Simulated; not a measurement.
Structure: Cd2SeS, ordered on the zincblende lattice (P-4m2) with 4 atoms a cell, at its r2SCAN minimum. It is tetragonal, P-4m2 (No. 115); conventional cell a = 4.248 Å, c = 6.001 Å, 27.07 Å³ an atom. Around S lie 4 Cd at 2.56 Å; around Cd lie 2 S at 2.56 Å and 2 Se at 2.64 Å; around Se lie 4 Cd at 2.64 Å.

```cif
data_structure
_symmetry_space_group_name_H-M 'P-4m2'
_symmetry_Int_Tables_number 115
_cell_length_a 4.2477
_cell_length_b 4.2477
_cell_length_c 6.0011
_cell_angle_alpha 90.000
_cell_angle_beta 90.000
_cell_angle_gamma 90.000
_cell_volume 108.28
loop_
_atom_site_label
_atom_site_type_symbol
_atom_site_symmetry_multiplicity
_atom_site_Wyckoff_symbol
_atom_site_fract_x
_atom_site_fract_y
_atom_site_fract_z
_atom_site_occupancy
S1 S 1 a 0.00000 0.00000 0.00000 1
Cd1 Cd 2 g 0.00000 0.50000 0.76197 1
Se1 Se 1 c 0.50000 0.50000 0.50000 1
```

4 runs of a plane-wave code on this cell differ in the functional (and in the settings that go with it). Levels are in eV from each run's valence top; v1 is the last filled band, c1 the first empty one.

Run A, mean stress +0.2 GPa (compression positive):
```
point     v4     v3     v2     v1    c1    c2
    Γ  -2.03  -0.04   0.00   0.00  2.37  4.88
    X  -2.22  -2.11  -1.16  -0.53  5.66  5.81
    M  -2.19  -1.97  -1.97  -1.77  4.65  5.06
```

Run B, mean stress +0.3 GPa (compression positive):
```
point     v4     v3     v2     v1    c1    c2
    Γ  -2.00  -0.05   0.00   0.00  1.73  4.21
    X  -2.17  -2.07  -1.14  -0.52  4.95  5.09
    M  -2.15  -1.93  -1.93  -1.75  3.98  4.38
```

Run C, mean stress 0.0 GPa (compression positive):
```
point     v4     v3     v2     v1    c1    c2
    Γ  -1.89  -0.04   0.00   0.00  1.23  3.68
    X  -2.04  -1.99  -1.05  -0.51  4.31  4.47
    M  -2.01  -1.83  -1.83  -1.68  3.45  3.86
```

Run D, mean stress +1.4 GPa (compression positive):
```
point     v4     v3     v2     v1    c1    c2
    Γ  -1.85  -0.04   0.00   0.00  0.77  3.36
    X  -2.01  -1.97  -1.04  -0.50  3.82  3.96
    M  -1.97  -1.80  -1.80  -1.65  3.15  3.55
```

Question: Match the runs to PBE, r2SCAN, HSE06, PBE0.

Answer: A is PBE0, B is HSE06, C is r2SCAN, D is PBE. In order of the gap: PBE 0.77, r2SCAN 1.23, HSE06 1.73, PBE0 2.37 eV.

No spin polarisation and no zero-point or thermal motion; the cell was built from a prototype and may be hypothetical.

The runs are scalar-relativistic, without spin-orbit coupling.

The program warns that its thresholds are loose for a hybrid's stress.

The meshes of the hybrids are coarse, so their gaps aren't converged to the digits shown.

Wall time of the runs with 4 atoms in the input: PBE band structure, 14 s; r2SCAN single point, 16 s; PBE relaxation, 24 s; r2SCAN relaxation, 54 s; HSE06 single point, 2 min; PBE0 single point, 2.1 min. They ran on 2 threads of Arm Neoverse V1. Launch command: `dft run input.yaml --threads 2 --pin off --max-ram 2211MiB --backend cpu --events-out ev --progress --plain --runs-dir out`. This isn't a like-for-like benchmark. The hosts were shared, so the times are rough. The program was a development build.
